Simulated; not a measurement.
## Two states of Sr2VNiO6

```yaml
crystal:
  lattice:
    - [2.76383, 8.29148, -3.93230]
    - [5.52765, 0.00000, 0.00000]
    - [-2.76383, 2.76383, 3.93230]
  atoms:
    - { symbol: O, position: [0.37870, 0.24260, 0.86390] }
    - { symbol: O, position: [0.87870, 0.24260, 0.36390] }
    - { symbol: O, position: [0.12130, 0.75740, 0.63610] }
    - { symbol: O, position: [0.62130, 0.75740, 0.13610] }
    - { symbol: Ni, position: [0.25000, 0.50000, 0.25000] }
    - { symbol: Ni, position: [0.75000, 0.50000, 0.75000] }
    - { symbol: V, position: [0.00000, 0.00000, 0.00000] }
    - { symbol: V, position: [0.50000, 0.00000, 0.50000] }
    - { symbol: Sr, position: [0.12500, 0.25000, 0.62500] }
    - { symbol: Sr, position: [0.62500, 0.25000, 0.12500] }
    - { symbol: Sr, position: [0.37500, 0.75000, 0.87500] }
    - { symbol: Sr, position: [0.87500, 0.75000, 0.37500] }
    - { symbol: O, position: [0.10935, 0.26890, 0.10935] }
    - { symbol: O, position: [0.60935, 0.26890, 0.60935] }
    - { symbol: O, position: [0.13445, 0.78130, 0.13445] }
    - { symbol: O, position: [0.63445, 0.78130, 0.63445] }
    - { symbol: O, position: [0.39065, 0.73110, 0.39065] }
    - { symbol: O, position: [0.89065, 0.73110, 0.89065] }
    - { symbol: O, position: [0.36555, 0.21870, 0.36555] }
    - { symbol: O, position: [0.86555, 0.21870, 0.86555] }
```

The numbers come from plane-wave PAW DFT: PBE, with U_eff = 5.04 eV on Ni d, U_eff = 2.7 eV on V d (all-electron-ortho-atomic projectors), 420 eV, 2×4×4 (shifted by 0.5, 0.5, 0 steps) k points, fermi-dirac occupations (width 0.076 eV). Nothing was relaxed.

State A: Ni5 up, Ni6 up (collinear spin). State B: Ni5 up, Ni6 down (collinear spin).

Compare the two self-consistent states.

State A is lower by 15.9 meV an atom at zero smearing; in free energy at this smearing B lies +12.8 meV an atom from A.

```
state  free energy (meV/atom)  largest moment in a small sphere (μB)  net moment (μB/cell)  gap on mesh (eV)  pressure (GPa)  largest force (eV/Å)
    A                     0.0                                   1.48                  2.19             metal            -3.2                  0.77
    B                    12.8                                   1.53                  0.00             metal            -2.3                  0.87
```

Origin: a known structure type with other elements, at an estimated volume, so it need not be a known compound. Caveats: another magnetic order, which this cell may not hold, can open a gap; the k mesh is coarse if the cell is a metal.

Run times: of two timed runs behind this (inputs of 20 atoms), the shorter needed 73 s of wall time and the longer 86 s, on 4 threads (processor not recorded). The program was a development build.
